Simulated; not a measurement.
**6 guesses for BBr₃ and where they end**

These are results of DFT PBE, scalar-relativistic, plane waves, PAW, not measurements. All cells share a 420 eV cutoff and Γ-centred k meshes spaced at most about 0.3 Å⁻¹ (about 0.25 or finer for metals, 2π included). No spin polarisation in the final relaxations.

Each guess was relaxed in cell and atoms at zero pressure, within the symmetry of its start. All energies are static (0 K, no zero-point motion). Coordination counts Br atoms around B (those within 1.25 times the shortest such distance or 1.15 times the sum of covalent radii; a plus sign parts nearer from farther groups; the shortest distance is added where it is long for a bond).

```csv
guess,made from,start group,V start (Å³/atom),end group,V end (Å³/atom),coordination at the end,gap on mesh (eV),E over the lowest end (meV/atom)
1,random cell,Im-3m,33.6,?,?,?,?,?
2,CoPt3 type,Pm-3m,26.5,Pm-3m,24.7,B 12 from 3.3 Å,0,1359
3,LiNi3 type,I4/mmm,28.0,I4/mmm,33.3,B 4 from 2.8 Å,0,934
4,SrPb3 type,P4/mmm,27.7,P4/mmm,33.3,B 4 from 2.8 Å,0,932
5,random cell,Fm-3m,33.5,Fm-3m (BiF3 (D0_3)),23.8,B 8+6 from 3.1 Å,0,1325
6,random cell,P4/mmm,32.5,P4/mmm,39.4,B 2,1.78,0
```

Guess 1 as it starts:

```cif
data_structure
_symmetry_space_group_name_H-M 'Im-3m'
_symmetry_Int_Tables_number 229
_cell_length_a 6.4537
_cell_length_b 6.4537
_cell_length_c 6.4537
_cell_angle_alpha 90.000
_cell_angle_beta 90.000
_cell_angle_gamma 90.000
_cell_volume 268.79
loop_
_atom_site_label
_atom_site_type_symbol
_atom_site_symmetry_multiplicity
_atom_site_Wyckoff_symbol
_atom_site_fract_x
_atom_site_fract_y
_atom_site_fract_z
_atom_site_occupancy
B1 B 2 a 0.00000 0.00000 0.00000 1
Br1 Br 6 b 0.50000 0.00000 0.00000 1
```

Question: Predict the end of this guess and its energy over the lowest end.

Answer: It ends in space group Im-3m (No. 229), with a = 5.949 Å, 26.3 Å³/atom and no gap. It lies 1.07 eV/atom over the lowest end, above guess 3 and below guess 5. Counting Br atoms around B, this end has B 6 from 3.0 Å and the lowest (guess 6) has B 2.

```yaml
crystal:
  lattice:
    - [-2.97465, 2.97465, 2.97465]
    - [2.97465, -2.97465, 2.97465]
    - [2.97465, 2.97465, -2.97465]
  atoms:
    - { symbol: B, position: [0.00000, 0.00000, 0.00000] }
    - { symbol: Br, position: [0.00000, 0.50000, 0.50000] }
    - { symbol: Br, position: [0.50000, 0.00000, 0.50000] }
    - { symbol: Br, position: [0.50000, 0.50000, 0.00000] }
```

Energies over the elements count from the elements' standard structures at the same level, with no fitted energy shifts. The references include crystalline Br.

Question: Is the lowest end bound against the elements?

Answer: No: its formation energy is +0.058 eV/atom. The separate elements lie lower, so it is unstable against them.

The k mesh leaves some 4 meV/atom of noise in the energy of each metallic cell. No dispersion correction is applied, so the spacing and binding between layers, chains or molecules are poorly described (P4/mmm at 39.4 Å³/atom, P4/mmm at 33.3 Å³/atom, I4/mmm), and this can change margins and order among such cells. Kohn–Sham gaps at this level usually fall short of measured ones. A magnetic state wasn't ruled out in cells without spin, among them Im-3m, Fm-3m, Pm-3m. The reference form of Br is held partly by dispersion forces, which this level lacks. Cells relaxed within their symmetry can be saddle points. The part of the Crystallography Open Database at hand lists BBr3 in space group No. 176, which no cell shown has. Some types were kept out of the candidates beforehand, so the set may lack a known form.

Timing: 6 of the runs behind this (PBE cell relaxation; inputs of 4 atoms) needed 3.4 to 27 s of wall time each (median 7.9 s), on one thread of AMD EPYC 9R45 (Zen 5). Launch command: `dft run input.yaml --threads 1 --pin off --max-ram 2560MiB --backend cpu --events-out ev --progress --plain --runs-dir out`. The hosts were shared with other jobs. The program was a development build.
